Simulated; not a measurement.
Computed with an electronic-structure code, DFT PBE, scalar-relativistic, plane waves, PAW. All cells share a 420 eV cutoff and Γ-centred k meshes spaced at most about 0.3 Å⁻¹ (about 0.25 or finer for metals, 2π included). No spin polarisation in the final relaxations.

Each of these unrelaxed guesses is relaxed in cell and atoms within its symmetry. A guess keeps its type if space group and coordination stay and the shape of the cell changes little (axis ratios within about 15 %, angles within 6°); the volume may change.

1. TiW2N3 (collinear spin from parallel moments)

Space group R32:H (No. 155). a = 5.462 Å, b = 5.462 Å, c = 9.264 Å, α = 90.00°, β = 90.00°, γ = 120.00°
```csv
atom,site,symmetry,x,y,z
Ti,3b,32,0.3333,0.6667,0.1667
W,6c,3.,0.3333,0.6667,0.8333
N,9d,.2,0.6667,0.6667,0.0000
```

2. Cu5Ni (collinear spin from parallel moments)

Space group P-62m (No. 189). a = 4.522 Å, b = 4.522 Å, c = 4.174 Å, α = 90.00°, β = 90.00°, γ = 120.00°
| atom | site | symmetry | x | y | z |
| --- | --- | --- | --- | --- | --- |
| Cu | 3f | m2m | 0.3333 | 0.3333 | 0.0000 |
| Cu | 2d | -6.. | 0.6667 | 0.3333 | 0.5000 |
| Ni | 1b | -62m | 0.0000 | 0.0000 | 0.5000 |

3. HfSi2N2

Space group Cmmm (No. 65). a = 3.456 Å, b = 12.718 Å, c = 3.317 Å, α = 90.00°, β = 90.00°, γ = 90.00°
| atom | site | symmetry | x | y | z |
| --- | --- | --- | --- | --- | --- |
| Hf | 2a | mmm | 0.0000 | 0.0000 | 0.0000 |
| Si | 4i | m2m | 0.5000 | 0.2999 | 0.0000 |
| N | 4j | m2m | 0.5000 | 0.1376 | 0.5000 |

4. B5C

Space group P-6 (No. 174). a = 3.457 Å, b = 3.457 Å, c = 5.383 Å, α = 90.00°, β = 90.00°, γ = 120.00°
```json
{"atom": "B", "site": "1b", "symmetry": "-6..", "x": "0.0000", "y": "0.0000", "z": "0.5000"}
{"atom": "B", "site": "3k", "symmetry": "m..", "x": "0.3484", "y": "0.3771", "z": "0.5000"}
{"atom": "B", "site": "1c", "symmetry": "-6..", "x": "0.3333", "y": "0.6667", "z": "0.0000"}
{"atom": "C", "site": "1f", "symmetry": "-6..", "x": "0.6667", "y": "0.3333", "z": "0.5000"}
```

Question: Which guesses survive the relaxation?

Answer: Guesses 1 and 2 keep their type.

```csv
guess,kept,start group,end group,V start (Å³/atom),V end,"b/a and c/a, end over start",nearest neighbours start,nearest neighbours end
1,yes,R32,R32,13.3,10.0,"1.00, 1.00","N 6, Ti 6, W 6","N 6, Ti 6, W 6"
2,yes,P-62m,P-62m,12.3,11.8,"1.00, 1.03","Cu 12, Ni 12","Cu 12, Ni 12"
3,no,Cmmm,Cmmm,14.6,14.6,"1.41, 1.00","Hf 2, N 6, Si 2","Hf 8, N 1, Si 2"
4,no,P-6,P-6,9.3,8.0,"1.00, 0.42","B 2/3/6, C 3","B 2/3/6, C 3"
```

Neighbours count within 15 % of an atom's shortest distance; end groups are read at 0.02 Å (0.05 Å in metals).

Spin–orbit coupling, which can matter for Hf and W, is left out. Trial moments died out on the coarse mesh in Cu5Ni P-62m; another magnetic start might hold. Cells relaxed within their symmetry can be saddle points.

In counts of neighbours, a slash parts the counts of unlike sites.

Wall time of the runs, where recorded: PBE single point (6 atoms), 85 s; PBE cell relaxation (4 runs, 5 to 6 atoms), 3.8 to 16 min each. They ran on one thread of Intel Xeon at 2.5 GHz (Skylake/Cascade Lake). Launch command: `dft run input.yaml --threads 1 --pin off --max-ram 2560MiB --backend cpu --events-out ev --progress --plain --runs-dir out`. This isn't a like-for-like benchmark. The hosts were shared, and the program was a development build.
